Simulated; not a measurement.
# Mg started on a Ga site in wurtzite GaN, 96 atoms, charge −1

All numbers come from an electronic-structure code (PAW, plane waves, no spin–orbit coupling) at the single k point (¼, ¼, ¼) without its symmetry partners. The atoms were relaxed with PBEsol in a fixed cell; other functionals are single points on those atoms unless said otherwise. The valence top and gap of the host come from its small cell on a dense mesh, with the band extrema sought between the mesh points, lined up by the mean potential, PBEsol gap 1.87 eV, HSE06 gap 3.19 eV, r²SCAN gap 2.35 eV. The charge correction uses an assumed dielectric constant of 9.5.

Cell: a = 9.548 Å, b = 11.025 Å, c = 10.371 Å, α = 90.00°, β = 90.00°, γ = 90.00°.

Nearest atoms after relaxation, from the placed atom (for vacancies from the middle of the vacant sites): N at 2.03 Å, N at 2.03 Å, N at 2.04 Å, N at 2.05 Å, Ga at 3.16 Å, Ga at 3.16 Å, Ga at 3.16 Å, Ga at 3.17 Å.

Chemical potentials μ are those of reference phases of the elements at zero temperature by the same functional (the usual solids, diamond for C, grey Sn, and the molecules H2, N2, O2, F2, Cl2, Br2 and S8).

```tsv
functional	E(defect) − E(host) − Σ nμ + q·E_VBM (eV)	monopole (eV)	alignment (eV)	formation energy at E_F = VBM (eV)	moment (μB)	wall time, shared host
PBEsol	1.12	0.21	0.05	1.38	0 (no spin)	12 s on NVIDIA H100 (relaxation)
HSE06	1.85	0.21	0.06	2.12	0 (no spin)	71 s on NVIDIA H100
r²SCAN	1.15	0.21	0.05	1.41	0 (no spin)	8.6 s on NVIDIA H100
```

HSE06 one-electron levels near the gap (the ten most localised at most), from the host's valence top, not corrected for the charge's images:

```
level (eV)  spin  filling  atoms sharing it  element of the atom with most weight
     -0.19  both     2.00              46.1                                spread
     -0.10  both     2.00              43.6                                spread
```

r²SCAN one-electron levels near the gap (the ten most localised at most), from the host's valence top, not corrected for the charge's images:

```
level (eV)  spin  filling  atoms sharing it  element of the atom with most weight
     -0.17  both     2.00              43.3                                spread
     -0.08  both     2.00              38.3                                spread
```

All elements are taken at their own reference at once; growth conditions shift these energies, within the limits that competing phases set.

One k point and a cell of this size can leave errors of several tenths of an eV in such numbers.
